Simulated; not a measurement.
Input

```yaml
crystal:
  lattice:
    - [-1.5964820726, 1.5964820726, 1.5964820726]
    - [1.5964820726, -1.5964820726, 1.5964820726]
    - [1.5964820726, 1.5964820726, -1.5964820726]
  atoms:
    - { symbol: P, position: [0.0, 0.0, 0.0] }
hamiltonian:
  xc: blyp
  pseudopotentials:
    kind: paw
    paw:
      P: "pseudopotentials/P.paw"
basis:
  ecutwfc: 420
  fft_grid_basis: typed
kpoints:
  mp_grid: { grid: [23, 23, 23], shift: [0, 0, 0] }
magnetization:
  spin_polarized: false
scf:
  occupations: { method: fermi_dirac, width: 0.1 }
```

Terminal output

```
Engine: dft, aarch64-unknown-linux-gnu
Pseudopotentials: kind: paw
Pseudopotential: P, paw, valence charge 5, recommended cutoff 420 eV (normal) 
Functional definition: BLYP
  parameter beta = 0.0042
  parameter a = 0.04918
  parameter b = 0.132
  parameter c = 0.2533
  parameter d = 0.349
  exchange = b88_x(beta = beta)
  correlation = lyp_c(a = a, b = b, c = c, d = d)
Crystal: 1 atoms, lattice volume = 16.276 Å³
Basis set: ecut = 420 eV, 321 PW (Γ), exchange–correlation on 40×40×40 points (8 copies of the dense FFT grid, shifted against one another)
Bands: 7, of which v1, the nominal top of the filled ones, is band 3 counted from 1 (2 counted from 0)
Symmetry: 48 space group operations
Space group: Im-3m (ITA 229), of the structure as read, at distance tolerance 2.5e-5 Å
k-points: 364 of 12167
Non-local potential: P, projectors of the file, l = 0: 2, l = 1: 2, l = 2: 2
PAW form: soft (Blöchl's): semilocal exchange-correlation on the pseudo side does not see the compensation charge
PAW frozen core: P, regenerated for the run's functional, and the local potential with it (the file was generated under x = pbe(κ = 0.804, μ = 0.2195149727645171), c = pbe(β = 0.06672455060314922))
PAW one-centre angular grid: P, 110 points (default); XC on 64 Gauss nodes
Initial density: superposition of atomic densities (neutral atoms: chi_scale 0, normalization atom), corrected by the library's trained network
Initial wavefunctions: pseudopotential atomic-orbital guess
Functional: x = b88, c = lyp
SCF iter   1: F=—  HF=-758.710444 eV  |F-HF|=—  |Δ(HF+E_count)|=         —  Δρ=1.06e-2  dr2=1.99e-2  ethr=1.77e-3  ⟨swp⟩=6.6  Hψ=25143  notcnv=0
SCF iter   2: F=—  HF=-758.702751 eV  |F-HF|=—  |Δ(HF+E_count)|=   7.69e-3  Δρ=3.51e-3  dr2=2.17e-3  ethr=3.99e-4  ⟨swp⟩=1.7  Hψ=5957  notcnv=0  defer=33
SCF iter   3: F=—  HF=-758.701973 eV  |F-HF|=—  |Δ(HF+E_count)|=   7.78e-4  Δρ=3.08e-4  dr2=9.00e-6  ethr=4.33e-5  ⟨swp⟩=2.2  Hψ=3438  notcnv=0  defer=33
SCF iter   4: F=—  HF=-758.701984 eV  |F-HF|=—  |Δ(HF+E_count)|=   1.12e-5  Δρ=6.50e-5  dr2=6.48e-7  ethr=1.80e-7  ⟨swp⟩=2.0  Hψ=3468  notcnv=0  defer=33
iter 5 did not close the SCF: its close was put off for the readings that it lacked (scf_convergence_deferred on its scf_iter line)
SCF iter   5: F=-758.701984 eV  HF=-758.701984 eV  |F-HF|=3.51e-9  |Δ(HF+E_count)|=   1.40e-7  Δρ=9.94e-6  dr2=1.27e-8  ethr=1.30e-8  ⟨swp⟩=2.1  Hψ=3450  notcnv=0  defer=33
SCF iter   6: F=-758.701984 eV  HF=-758.701984 eV  |F-HF|=7.96e-13  |Δ(HF+E_count)|=   2.59e-9  Δρ=5.55e-7  dr2=3.23e-11  ethr=2.54e-10  ⟨swp⟩=1.0  Hψ=7085  notcnv=0
SCF 1 converged in 6 iterations: F = -758.701984 eV  dr2 = 3.23e-11
SCF converged after 6 iterations
Free energy (F): -758.701984 eV
Harris-Foulkes:  -758.701984 eV  (|F-HF|=7.96e-13)
Internal energy: -758.684065 eV  (E = F + TS)
E sigma→0 (E₀):  -758.693024 eV
Entropy (-TS):   -0.017920 eV (-17.920 meV/atom)
Fermi energy:    9.766825 eV
--- Per-component energies (eV) ---
  E_band       = 19.175227
  E_kinetic    = 68.192264
  E_local      = -27.385460  (includes V_loc(G=0)·N_el)
  E_nonlocal   = 34.947534
  E_hartree    = 4.345249
  E_xc         = -58.981137
  E_vxc        = -57.237095  (∫ρ·V_xc dr)
  E_paw        = -574.666016  (= ΣΔE_a)
  E_vpaw       = -8.032536  (= ΣTr[D̂ρ^β])
  E_aug_tail   = 0.000004  (compensation charges beyond the density's cutoff)
  E_ewald      = -205.152912
  E_core_change = 0.016411  (= ΣΔE_core)
  E_smearing   = -0.017920  (= −TS)
  E_closure    = 0.000000  (closes the sum)
  Σ components = -758.701984   (vs F -758.701984, Δ=0.00e0)
```

Cost: the run behind this took 1.4 s on 2 threads (processor not recorded). The program was a development build.
